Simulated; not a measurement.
# LuSe (zincblende): a single-point run

Wanted: a converged single-point run for LuSe (zincblende), and a check of what comes out. The structure is shown as the input types it.

Program: an electronic-structure code. Level of theory: DFT r2SCAN, scalar-relativistic, plane waves, PAW. These are calculated values, not measurements.

2 further runs of the same task are left out: 2 that didn't finish.

### Step 1. Starting point

The structure is cubic, space group F-43m (No. 216). Conventional cell: a = 6.210 Å, b = 6.210 Å, c = 6.210 Å, α = 90.00°, β = 90.00°, γ = 90.00°. Lu (site symmetry -43m) has 4 Se at 2.69 Å as nearest neighbours. Se (site symmetry -43m) is surrounded by 4 Lu at 2.69 Å.

Coordinates:

```
CELL_PARAMETERS angstrom
0.00000 3.10521 3.10521
3.10521 0.00000 3.10521
3.10521 3.10521 0.00000
ATOMIC_POSITIONS crystal
Lu 0.00000 0.00000 0.00000
Se 0.25000 0.25000 0.25000
```

### Step 2. Input and run

Input file input.yaml:

```yaml
crystal:
  lattice:
    - [0.0, 3.1052120618, 3.1052120618]
    - [3.1052120618, 0.0, 3.1052120618]
    - [3.1052120618, 3.1052120618, 0.0]
  atoms:
    - { symbol: Lu, position: [0.0, 0.0, 0.0] }
    - { symbol: Se, position: [0.25, 0.25, 0.25] }
basis:
  ecutwfc: 500
  ecutrho_ratio: 4
kpoints:
  mp_grid: { grid: [1, 1, 1] }
hamiltonian:
  xc: r2scan
scf:
  occupations: { method: gaussian, width: 0.05 }
  max_iter: 75
output:
  forces: true
  stress: true
```

Command:

```bash
> dft run input.yaml --threads 2 --pin off --max-ram 2662MiB --backend cpu --events-out ev --progress --plain --runs-dir out
```

**Question.** How will this run end, and is anything wrong with its input?

The run converged and reported no error. That alone doesn't make the input a sound one.

In the input, kpoints.mp_grid.grid is [1, 1, 1]. Band dispersion is ignored when only one k-point is used.

The test: set kpoints.mp_grid.grid to [10, 10, 10].

Time and hardware: of two timed runs behind this (inputs of 2 atoms), the shorter took 1.6 s of wall time and the longer 9.4 s, on 2 threads of Arm Neoverse V2. For example: r2SCAN single point, 9.4 s. The hosts were shared with other jobs. The program was a development build.
